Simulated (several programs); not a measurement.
## What each method gives for BeSe (h-MgO type)

BeSe (h-MgO type) (it has left that coordination), relaxed with r2SCAN in the unnamed code, was computed with several methods. The symmetry is P6_3/mmc (No. 194, hexagonal); a = 3.668 Å, c = 7.408 Å in the conventional setting, 21.58 Å³ an atom. Be is surrounded by 3 Se at 2.12 Å; Se is surrounded by 3 Be at 2.12 Å. Spin-unpolarised throughout. Whether this structure exists isn't addressed.

```xyz
4
Lattice="3.6678 0.0000 0.0000 -1.8339 3.1764 0.0000 0.0000 0.0000 7.4083" Properties=species:S:1:pos:R:3 pbc="T T T"
Be    0.0000    2.1176    1.8521
Be    1.8339    1.0588    5.5562
Se    1.8339    1.0588    1.8521
Se    0.0000    2.1176    5.5562
```

Gaps and times are for a single point on this cell; volume and bulk modulus come from each method's own relaxation or energy curve at fixed shape, which is too stiff where a cell has free coordinates or axes. Times are rough, from shared hosts (Arm Neoverse V1; Arm Neoverse V2), and each method has its own mesh and cell size. A double dagger marks a value from a curve with shape and coordinates held. PM6 (MOPAC), PM7 (MOPAC), GFN1-xTB (tblite), GFN2-xTB (tblite) treat a cluster of cells at its zone centre, which samples few k points: where these miss a band edge, the gap comes out too large for that reason alone. Gaps from k meshes are read at a limited set of points (mesh, symmetry points, PBE's band edges), so each method's own least gap may be somewhat smaller. xTB and the PM methods were fitted mostly to molecules, and can miss a solid's gap by electronvolts. Minimal bases can be far off for gaps. Times of the plane-wave ladder aren't listed, since it ran on unlike processors and cards. Curves at held shape can't give the bulk modulus of a layered or molecular crystal, so none is listed. GLLB-SC's gap includes the derivative discontinuity. G0W0 is at finite bands, cutoff and mesh. d marks a direct gap, i an indirect one (no mark: not told apart), a dash a value that wasn't computed or didn't pass its checks.

| method | kind | gap (eV) | own volume (Å³/atom) | bulk modulus (GPa) | atoms computed | processor time |
| --- | --- | --- | --- | --- | --- | --- |
| PBEsol | semilocal | – | 19.14 | – | 4 | – |
| light PBE (260 eV and a coarse mesh) | light plane-wave | 3.37 i | – | – | 4 | 1.4 s |
| PM6 (MOPAC) | semi-empirical | 4.38 | – | – | cluster | – |
| PM7 (MOPAC) | semi-empirical | 4.75 | – | – | cluster | – |
| GFN1-xTB (tblite) | tight binding | 1.85 | 21.36‡ | – | cluster | – |
| PBE/single zeta (GPAW) | small basis | 2.67 i | – | – | 4 | – |
| PBE/SZV (CP2K) | small basis | 2.96 i | – | – | 4 | – |
| GFN2-xTB (tblite) | tight binding | 4.16 | 23.28‡ | – | cluster | – |
| PBE | semilocal | 3.35 i | 23.35 | – | 4 | – |
| PBE/DZVP (CP2K) | small basis | 3.70 i | – | – | 4 | – |
| LDA | semilocal | 3.19 i | 18.44 | – | 4 | – |
| r2SCAN | semilocal | 3.89 i | 21.58 | – | 4 | – |
| GLLB-SC (GPAW) | model potential | 5.84 | – | – | 4 | – |
| PBE+SOC | semilocal | 3.35 i | – | – | 4 | – |
| G0W0@LDA (140 eV screening cutoff) | many-body | 4.57 | – | – | 4 | – |
| PBE0 | hybrid | 5.01 i | – | – | 4 | – |
| HSE06 | hybrid | 4.31 i | – | – | 4 | – |
| G0W0@r2SCAN (140 eV screening cutoff) | many-body | 4.96 | – | – | 4 | – |
| DDH-PBE0 | hybrid | 4.69 i | – | – | 4 | – |
| G0W0@HSE06 (140 eV screening cutoff) | many-body | 5.16 | – | – | 4 | – |
| G0W0@PBE (220 eV screening cutoff) | many-body | 4.78 | – | – | 4 | – |

Against HSE06 (4.31 eV) and with closed or daggered gaps left aside, the nearest gap at the points sampled is that of PM6 (MOPAC) (+0.07 eV) and the farthest that of GFN1-xTB (tblite) (-2.46 eV). HSE06 is only a yardstick of convenience: for gaps this wide it usually falls short of measured ones, so a larger value can be the better one.

Volumes against r2SCAN's: PBEsol -11.3 %, PBE +8.2 %, LDA -14.6 %.

Only the rows marked +SOC include spin-orbit coupling.
